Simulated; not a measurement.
input.yaml

```yaml
crystal:
  lattice:
    - [14.0, 0.0, 0.0]
    - [0.0, 14.4, 0.0]
    - [0.0, 0.0, 14.8]
  atoms:
    - { symbol: P, position: [0.5, 0.5, 0.5], spin: 1.0 }
  symmetry: { detect: false, time_reversal: true }
hamiltonian:
  xc: lda
  pseudopotentials:
    kind: paw
    paw:
      P: "pseudopotentials/P.paw"
basis:
  ecutwfc: 420
  fft_grid_basis: typed
kpoints:
  mp_grid: { grid: [1, 1, 1], shift: [0, 0, 0] }
magnetization:
  spin_polarized: true
scf:
  occupations: { method: fermi_dirac, width: 0.01 }
```

and its output:

```
Warning: the record states the generating functional pbe (its physics header spells it `PBE`), which answers neither for hamiltonian.xc's functional nor for the lda family's — results may be inconsistent (PPs are generated against a specific XC)
Engine: dft, aarch64-unknown-linux-gnu
Pseudopotentials: kind: paw
Pseudopotential: P, paw, valence charge 5, recommended cutoff 420 eV (normal) 
Functional definition: SPW92
  exchange = slater_x
  correlation = pw_c
Crystal: 1 atoms, lattice volume = 2983.680 Å³
Basis set: ecut = 420 eV, 58327 PW (Γ)
Bands: 7, of which v1, the nominal top of the filled ones, is band 3 counted from 1 (2 counted from 0)
Symmetry: 1 space group operations
k-points: 1
Non-local potential: P, projectors of the file, l = 0: 2, l = 1: 2, l = 2: 2
PAW form: soft (Blöchl's): semilocal exchange-correlation on the pseudo side does not see the compensation charge
PAW frozen core: P, regenerated for the run's functional, and the local potential with it (the file was generated under x = pbe(κ = 0.804, μ = 0.2195149727645171), c = pbe(β = 0.06672455060314922))
PAW one-centre angular grid: P, 110 points (default); XC on 64 Gauss nodes
Initial density: superposition of atomic densities (neutral atoms: chi_scale 0, normalization atom)
Starting moments: Σ|m| = 1 μB on 1 of 1 site
Initial wavefunctions: pseudopotential atomic-orbital guess
Functional: x = slater, c = lda
iter 1 solved again at ethr=1.15e-4 eV; its pass at ethr=3.10e-3 eV (dr2=5.77e-3 eV) is discarded
SCF iter   1: F=—  HF=-720.838810 eV  |F-HF|=—  |Δ(HF+E_count)|=         —  Δρ=4.06e-3 (↑4.06e-3 ↓3.85e-3)  dr2=6.69e-3  dr2_m=4.27e-1  M=3.000 μB ∫|m|=3.000 μB  β_m=1.00  ethr=1.15e-4  ⟨swp⟩=4.5  Hψ=174  notcnv=0
spin=Collinear: Resta preconditioning applied to the charge; magnetization (m = ρ↑ − ρ↓) channel mixes plain (no charge-response kernel on spin).
SCF iter   2: F=—  HF=-721.571922 eV  |F-HF|=—  |Δ(HF+E_count)|=   7.33e-1  Δρ=3.83e-4 (↑3.83e-4 ↓6.24e-5)  dr2=1.06e-2  dr2_m=8.68e-4  M=3.000 μB ∫|m|=3.000 μB  β_m=1.00  ethr=1.15e-4  ⟨swp⟩=4.5  Hψ=42  notcnv=0
SCF iter   3: F=—  HF=-721.564647 eV  |F-HF|=—  |Δ(HF+E_count)|=   7.27e-3  Δρ=4.00e-4 (↑4.00e-4 ↓1.32e-4)  dr2=1.71e-2  dr2_m=5.09e-4  M=3.000 μB ∫|m|=3.000 μB  β_m=1.00  ethr=1.15e-4  ⟨swp⟩=2.5  Hψ=21  notcnv=0
SCF iter   4: F=—  HF=-721.552540 eV  |F-HF|=—  |Δ(HF+E_count)|=   1.21e-2  Δρ=2.88e-5 (↑2.88e-5 ↓2.64e-5)  dr2=4.50e-5  dr2_m=1.72e-5  M=3.000 μB ∫|m|=3.000 μB  β_m=1.00  ethr=1.15e-4  ⟨swp⟩=3.0  Hψ=29  notcnv=0
SCF iter   5: F=—  HF=-721.550242 eV  |F-HF|=—  |Δ(HF+E_count)|=   2.30e-3  Δρ=2.23e-5 (↑2.23e-5 ↓1.36e-5)  dr2=9.97e-5  dr2_m=1.04e-6  M=3.000 μB ∫|m|=3.000 μB  β_m=1.00  ethr=8.99e-7  ⟨swp⟩=4.0  Hψ=35  notcnv=0
SCF iter   6: F=—  HF=-721.549100 eV  |F-HF|=—  |Δ(HF+E_count)|=   1.14e-3  Δρ=5.66e-6 (↑1.73e-6 ↓5.66e-6)  dr2=1.53e-6  dr2_m=2.42e-7  M=3.000 μB ∫|m|=3.000 μB  β_m=0.30  ethr=8.99e-7  ⟨swp⟩=3.5  Hψ=32  notcnv=0
Mixer restart at iter 6: flushing history
spin-set hold released at iteration 6 (site moments contracting): the magnetisation degrees of freedom join the quasi-Newton model from the next iteration; the mixer history was flushed
SCF iter   7: F=—  HF=-721.548558 eV  |F-HF|=—  |Δ(HF+E_count)|=   5.42e-4  Δρ=5.04e-6 (↑3.67e-6 ↓5.04e-6)  dr2=9.36e-8  dr2_m=5.12e-7  M=3.000 μB ∫|m|=3.000 μB  β_m=0.63  ethr=2.00e-9  ⟨swp⟩=1.0  Hψ=40  notcnv=0
SCF iter   8: F=—  HF=-721.548057 eV  |F-HF|=—  |Δ(HF+E_count)|=   5.02e-4  Δρ=2.52e-6 (↑2.40e-6 ↓2.52e-6)  dr2=4.02e-9  dr2_m=1.65e-7  M=3.000 μB ∫|m|=3.000 μB  β_m=0.66  ethr=1.87e-9  ⟨swp⟩=4.0  Hψ=32  notcnv=0
SCF iter   9: F=—  HF=-721.548057 eV  |F-HF|=—  |Δ(HF+E_count)|=   1.41e-7  Δρ=1.08e-6 (↑1.08e-6 ↓8.66e-7)  dr2=2.22e-9  dr2_m=2.58e-8  M=3.000 μB ∫|m|=3.000 μB  β_m=0.83  ethr=8.04e-11  ⟨swp⟩=3.0  Hψ=27  notcnv=0
iter 10 did not close the SCF: its close was put off for the exchange–correlation potential of the local minority spin (scf_convergence_deferred on its scf_iter line)
SCF iter  10: F=-721.548057 eV  HF=-721.548057 eV  |F-HF|=3.69e-10  |Δ(HF+E_count)|=   2.58e-8  Δρ=5.60e-8 (↑5.60e-8 ↓3.87e-8)  dr2=4.73e-10  dr2_m=6.17e-12  M=3.000 μB ∫|m|=3.000 μB  β_m=0.74  ethr=4.45e-11  ⟨swp⟩=2.5  Hψ=26  notcnv=0
SCF iter  11: F=-721.548056 eV  HF=-721.548056 eV  |F-HF|=3.07e-12  |Δ(HF+E_count)|=   6.95e-7  Δρ=1.56e-8 (↑1.56e-8 ↓7.63e-9)  dr2=3.09e-12  dr2_m=3.58e-12  M=3.000 μB ∫|m|=3.000 μB  ethr=9.46e-12  ⟨swp⟩=1.0  Hψ=49  notcnv=0
SCF 1 converged in 11 iterations: F = -721.548056 eV  dr2 = 3.09e-12
iteration 11: the least curvature of the free energy that was read at this close is 0.751 (0.981 in the run's own bands): not negative
SCF converged after 11 iterations
Magnetization: 3.0000 μB (4.0000 up, 1.0000 down)
Absolute magnetization: 3.0004 μB (∫|ρ↑−ρ↓|, with the PAW one-centre terms)
Spin contamination: 0.0006 ħ² per cell (⟨S²⟩ above its minimum at these occupations)
Per-site moments (μB) at R_I (Å): [(2.9999939460659255, 5.775)]
Free energy (F): -721.548056 eV
Harris-Foulkes:  -721.548056 eV  (|F-HF|=3.07e-12)
Internal energy: -721.548056 eV  (E = F + TS)
E sigma→0 (E₀):  -721.548056 eV
Fermi energy:    -5.116601 eV
--- Per-component energies (eV) ---
  E_band       = -45.534127
  E_kinetic    = 65.944691
  E_local      = -298.491237  (includes V_loc(G=0)·N_el)
  E_nonlocal   = 35.568116
  E_hartree    = 107.647853
  E_xc         = -57.013552
  E_vxc        = -55.702217  (∫ρ·V_xc dr)
  E_paw        = -539.874637  (= ΣΔE_a)
  E_vpaw       = -8.149208  (= ΣTr[D̂ρ^β])
  E_aug_tail   = 0.000003  (compensation charges beyond the density's cutoff)
  E_ewald      = -35.446645
  E_core_change = 0.117351  (= ΣΔE_core)
  E_smearing   = -0.000000  (= −TS)
  E_closure    = 0.000000  (closes the sum)
  Σ components = -721.548056   (vs F -721.548056, Δ=0.00e0)
--- Band table (eV) ---
  k-point 0 ↑: bands = ["-14.6902", "-6.1977", "-6.1977", "-6.1977", "-0.3832", "0.3638", "0.5305"]
  k-point 0 ↓: bands = ["-12.2507", "-4.0355", "-4.0355", "-4.0355", "-0.1946", "0.4872", "0.6097"]
```

Launched by

```sh
dft run input.yaml --threads 4 --pin off --max-ram 8192MiB --backend cpu --events-out ev --progress --plain --runs-dir out
```

On 4 threads of Arm Neoverse N1 (shared host) this took about 14 s of wall time and 49 s of CPU time, with 1.3 GiB at the peak.
